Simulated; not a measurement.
## Two runs on LuP

The structure comes from a relaxation in the same program, started in the rocksalt type, and has space group Fm-3m. Whether it is a known phase or the ground state wasn't checked.

First run: DFT, PBE, all-electron PAW with datasets made for the crystal, scalar-relativistic.

Command: `dft run input.yaml --threads 1 --pin off --max-ram 2048MiB --backend cpu --events-out ev --progress --plain --runs-dir out` The run took 13 s on 1 thread of AMD EPYC 9R14 (Zen 4) (shared host).

```yaml
crystal:
  lattice:
    - [0.0, 2.7624720053, 2.7624720053]
    - [2.7624720053, 0.0, 2.7624720053]
    - [2.7624720053, 2.7624720053, 0.0]
  atoms:
    - { symbol: Lu, position: [0.0, 0.0, 0.0] }
    - { symbol: P, position: [0.5, 0.5, 0.5] }
kpoints:
  mp_grid: { grid: [12, 12, 12] }
  band_path:
    path:
      - [0.0, 0.0, 0.0]
      - [0.5, 0.0, 0.5]
      - [0.625, 0.25, 0.625]
      - [0.375, 0.375, 0.75]
      - [0.0, 0.0, 0.0]
      - [0.5, 0.5, 0.5]
      - [0.5, 0.25, 0.75]
      - [0.5, 0.0, 0.5]
    npoints: 8
scf:
  occupations: { method: fermi_dirac, width: 0.05 }
hamiltonian:
  xc: pbe
  pseudopotentials: { kind: all_electron, datasets: crystal }
output:
  forces: true
  stress: true
  eigenvalues: true
  efg: { contact_densities: true }
```

Result: converged; pressure 0.00 GPa; no gap on the k mesh; 10 SCF iterations.

Spin–orbit coupling is left out, though it moves levels of the heavy atoms by tenths of an eV or more.

The input is then changed:

```diff
@@ -8,5 +8,5 @@
     - { symbol: P, position: [0.5, 0.5, 0.5] }
 kpoints:
-  mp_grid: { grid: [12, 12, 12] }
+  mp_grid: { grid: [12, 12, 12], shift: [0.5, 0.5, 0.5] }
   band_path:
     path:
```

Predict the outcome of the changed run.

It converged; pressure 0.02 GPa; no gap on the k mesh; 10 SCF iterations.
